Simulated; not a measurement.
# Stability checks on a candidate for KTaSe₃

The cell was found from a structure generator's guess, not taken from experiment.

Level of theory: DFT PBE, scalar-relativistic, plane waves, PAW. Plane waves to 420 eV, an 8×8×8 mesh through Γ for the 5-atom cell and 0.10 eV Gaussian smearing; no spin polarisation.

Space group Pm-3m (No. 221). a = 5.115 Å, b = 5.115 Å, c = 5.115 Å, α = 90.00°, β = 90.00°, γ = 90.00°
| atom | site | symmetry | x | y | z |
| --- | --- | --- | --- | --- | --- |
| K | 1a | m-3m | 0.0000 | 0.0000 | 0.0000 |
| Ta | 1b | m-3m | 0.5000 | 0.5000 | 0.5000 |
| Se | 3c | 4/mm.m | 0.0000 | 0.5000 | 0.5000 |

Energies over the elements count from the elements' standard structures at the same level, with no fitted energy shifts.

Task: These tests were run: energy against the elements; random kick, then relaxation without symmetry; phonons at Γ; elastic tensor. What do they show?

Result:

```tsv
test	result
energy against the elements	−0.76 eV/atom
random kick, then relaxation without symmetry	returns
phonons at Γ	lowest optical mode 34 cm⁻¹
elastic tensor	least eigenvalue 24 GPa
```

It fails none of these tests. Whether a mixture of other phases lies lower isn't tested here. Phonons away from Γ weren't computed.

These runs have no spin–orbit coupling, which can matter for Ta. The reference form of Se is held partly by dispersion forces, which this level lacks. The kick test ran on a coarse mesh. The run for the phonons used an 8×8×8 k mesh and Fermi–Dirac smearing of 0.15 eV. The run for the elastic tensor used an 8×8×8 k mesh and Fermi–Dirac smearing of 0.15 eV.

Wall-clock times, where recorded: PBE single point (3 runs, 5 atoms), 2 to 7 s each; PBE cell relaxation (2 runs, 5 atoms), 11 to 28 s each; PBE elastic-constant run (5 atoms), 81 s; PBE phonon run, 7.6 min. They ran on one thread of Intel Xeon Platinum 8488C (Sapphire Rapids). Launch command: `dft run input.yaml --threads 1 --pin off --max-ram 2560MiB --backend cpu --events-out ev --progress --plain --runs-dir out`. This isn't a like-for-like benchmark. The hosts were shared with other jobs. The program was a development build.
